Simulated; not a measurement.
B4Sb3N as one 8-atom ordering (Amm2) on the zincblende lattice: a relaxation of cell and atoms in a PAW code (r2SCAN). The starting cell comes from a relaxation with PBE.

```yaml
crystal:
  lattice:
    - [3.5805895046, 0.0, 0.0]
    - [0.0, 3.4877870707, 4.9270422823]
    - [0.0, -3.4877870707, 4.9270422823]
  atoms:
    - { symbol: "N", position: [0.0, 0.0134699483, 0.0134699483] }
    - { symbol: Sb, position: [0.5, 0.0046491963, 0.4892036747] }
    - { symbol: Sb, position: [0.5, 0.4892036747, 0.0046491963] }
    - { symbol: Sb, position: [0.0, 0.5049857691, 0.5049857691] }
    - { symbol: B, position: [0.5, 0.9005738608, 0.9005738608] }
    - { symbol: B, position: [0.0, 0.9116298399, 0.2950242006] }
    - { symbol: B, position: [0.0, 0.2950242006, 0.9116298399] }
    - { symbol: B, position: [0.5, 0.3804635104, 0.3804635104] }
kpoints:
  mp_grid: { grid: [6, 4, 4] }
hamiltonian:
  xc: r2scan
scf:
  occupations: { method: fermi_dirac, width: 0.02 }
relax:
  f_tol: 0.005
  cell: {}
output:
  write_density: true
  write_potential: true
  elf: true
  volumetric_format: npy
```

The trajectory has 7 recorded frames, each with positions in Å and forces in eV/Å. The last, and any step after a large change of cell, is solved on a basis re-selected at its cell; pressure is positive in compression.

Step 1: energy 0.0 meV/atom from step 1, largest force component 0.174 eV/Å, pressure -1.36 GPa
```xyz
8
Lattice="3.5806 0.0000 0.0000 0.0000 3.4878 4.9270 0.0000 -3.4878 4.9270" Properties=species:S:1:pos:R:3:forces:R:3 pbc="T T T"
N     0.0000    0.0000    0.1327    0.0000    0.0000    0.0121
Sb    1.7903   -1.6900    2.4332    0.0000    0.1434    0.0596
Sb    1.7903    1.6900    2.4332    0.0000   -0.1434    0.0596
Sb    0.0000    0.0000    4.9762    0.0000    0.0000   -0.1740
B     1.7903    0.0000    8.8743    0.0000    0.0000   -0.1243
B     0.0000    2.1506    5.9452    0.0000   -0.0909    0.0951
B     0.0000   -2.1506    5.9452    0.0000    0.0909    0.0951
B     1.7903    0.0000    3.7491    0.0000    0.0000   -0.0231
```

Step 2: energy -1.1 meV/atom from step 1, largest force component 0.115 eV/Å, pressure +0.42 GPa
```xyz
8
Lattice="3.5666 0.0000 0.0000 0.0000 3.4720 4.9002 0.0000 -3.4720 4.9002" Properties=species:S:1:pos:R:3:forces:R:3 pbc="T T T"
N     0.0000    0.0000    0.1342    0.0000    0.0000   -0.1149
Sb    1.7833   -1.6738    2.4222    0.0000   -0.1085   -0.0555
Sb    1.7833    1.6738    2.4222    0.0000    0.1085   -0.0555
Sb    0.0000    0.0000    4.9412    0.0000    0.0000    0.0805
B     1.7833    0.0000    8.8103    0.0000    0.0000    0.0245
B     0.0000    2.1346    5.9195    0.0000   -0.0612    0.0303
B     0.0000   -2.1346    5.9195    0.0000    0.0612    0.0303
B     1.7833    0.0000    3.7321    0.0000    0.0000    0.0603
```

**Question.** How does the relaxation go on, and where does it end?

**Answer.**
Step 3: energy -1.2 meV/atom from step 1, largest force component 0.064 eV/Å, pressure +0.14 GPa
```xyz
8
Lattice="3.5716 0.0000 0.0000 0.0000 3.4724 4.8986 0.0000 -3.4724 4.8986" Properties=species:S:1:pos:R:3:forces:R:3 pbc="T T T"
N     0.0000    0.0000    0.1316    0.0000    0.0000   -0.0642
Sb    1.7858   -1.6796    2.4194    0.0000    0.0232    0.0040
Sb    1.7858    1.6796    2.4194    0.0000   -0.0232    0.0040
Sb    0.0000    0.0000    4.9424    0.0000    0.0000   -0.0319
B     1.7858    0.0000    8.8117    0.0000    0.0000    0.0030
B     0.0000    2.1342    5.9174    0.0000   -0.0483    0.0329
B     0.0000   -2.1342    5.9174    0.0000    0.0483    0.0329
B     1.7858    0.0000    3.7309    0.0000    0.0000    0.0194
```

Step 4: energy -1.2 meV/atom from step 1, largest force component 0.037 eV/Å, pressure -0.05 GPa
```xyz
8
Lattice="3.5712 0.0000 0.0000 0.0000 3.4754 4.9002 0.0000 -3.4754 4.9002" Properties=species:S:1:pos:R:3:forces:R:3 pbc="T T T"
N     0.0000    0.0000    0.1316    0.0000    0.0000   -0.0270
Sb    1.7856   -1.6818    2.4204    0.0000    0.0260    0.0089
Sb    1.7856    1.6818    2.4204    0.0000   -0.0260    0.0089
Sb    0.0000    0.0000    4.9425    0.0000    0.0000   -0.0369
B     1.7856    0.0000    8.8133    0.0000    0.0000    0.0256
B     0.0000    2.1307    5.9215    0.0000    0.0183   -0.0013
B     0.0000   -2.1307    5.9215    0.0000   -0.0183   -0.0013
B     1.7856    0.0000    3.7303    0.0000    0.0000    0.0232
```

Step 5: energy -1.3 meV/atom from step 1, largest force component 0.040 eV/Å, pressure -0.02 GPa
```xyz
8
Lattice="3.5698 0.0000 0.0000 0.0000 3.4737 4.9022 0.0000 -3.4737 4.9022" Properties=species:S:1:pos:R:3:forces:R:3 pbc="T T T"
N     0.0000    0.0000    0.1254    0.0000    0.0000    0.0133
Sb    1.7849   -1.6774    2.4211    0.0000    0.0036    0.0109
Sb    1.7849    1.6774    2.4211    0.0000   -0.0036    0.0109
Sb    0.0000    0.0000    4.9460    0.0000    0.0000    0.0151
B     1.7849    0.0000    8.8165    0.0000    0.0000   -0.0029
B     0.0000    2.1325    5.9236    0.0000   -0.0006   -0.0037
B     0.0000   -2.1325    5.9236    0.0000    0.0006   -0.0037
B     1.7849    0.0000    3.7380    0.0000    0.0000   -0.0400
```

Step 6: energy -1.3 meV/atom from step 1, largest force component 0.005 eV/Å, pressure 0.00 GPa
```xyz
8
Lattice="3.5700 0.0000 0.0000 0.0000 3.4752 4.8994 0.0000 -3.4752 4.8994" Properties=species:S:1:pos:R:3:forces:R:3 pbc="T T T"
N     0.0000    0.0000    0.1266    0.0000    0.0000    0.0015
Sb    1.7850   -1.6788    2.4204    0.0000   -0.0007   -0.0048
Sb    1.7850    1.6788    2.4204    0.0000    0.0007   -0.0048
Sb    0.0000    0.0000    4.9432    0.0000    0.0000   -0.0001
B     1.7850    0.0000    8.8122    0.0000    0.0000    0.0035
B     0.0000    2.1331    5.9198    0.0000    0.0008    0.0023
B     0.0000   -2.1331    5.9198    0.0000   -0.0008    0.0023
B     1.7850    0.0000    3.7333    0.0000    0.0000    0.0000
```

Step 7: energy -1.2 meV/atom from step 1, largest force component 0.005 eV/Å, pressure 0.00 GPa
```xyz
8
Lattice="3.5700 0.0000 0.0000 0.0000 3.4752 4.8994 0.0000 -3.4752 4.8994" Properties=species:S:1:pos:R:3:forces:R:3 pbc="T T T"
N     0.0000    0.0000    0.1266    0.0000    0.0000    0.0015
Sb    1.7850   -1.6788    2.4204    0.0000   -0.0007   -0.0048
Sb    1.7850    1.6788    2.4204    0.0000    0.0007   -0.0048
Sb    0.0000    0.0000    4.9432    0.0000    0.0000   -0.0001
B     1.7850    0.0000    8.8122    0.0000    0.0000    0.0035
B     0.0000    2.1331    5.9198    0.0000    0.0008    0.0023
B     0.0000   -2.1331    5.9198    0.0000   -0.0008    0.0023
B     1.7850    0.0000    3.7333    0.0000    0.0000    0.0001
```

The walk took 6 steps and changed the volume by -1.2 %. The last SCF, on a fresh basis, lies 1.2 meV an atom below the first. At the end: the symmetry is Amm2 (No. 38, orthorhombic); conventional cell a = 3.570 Å, b = 6.950 Å, c = 9.799 Å, 15.20 Å³ an atom. Around N lie 4 B at 1.61–2.10 Å; around Sb lie 4 B at 2.13–2.34 Å; around Sb lie 4 B at 2.16–2.35 Å; around B lie 2 N at 2.10 Å and 2 Sb at 2.34 Å; around B lie 1 N at 1.61 Å and 3 Sb at 2.29–2.35 Å; around B lie 4 Sb at 2.13–2.16 Å.

Command: `dft run input.yaml --threads 4 --pin off --max-ram 6451MiB --backend cpu --events-out ev --progress --plain --runs-dir out`. Wall time 91 s on 4 threads of AMD EPYC 7R43 64-Core Processor (Zen 3), on a shared host, load about 0.6 per core; peak host memory 0.7 GiB.

All values are calculated for a non-magnetic cell, which may be hypothetical.

Overlapping bands make a metal at that level, for which these meshes are coarse; small forces, stresses and energy differences are uncertain.
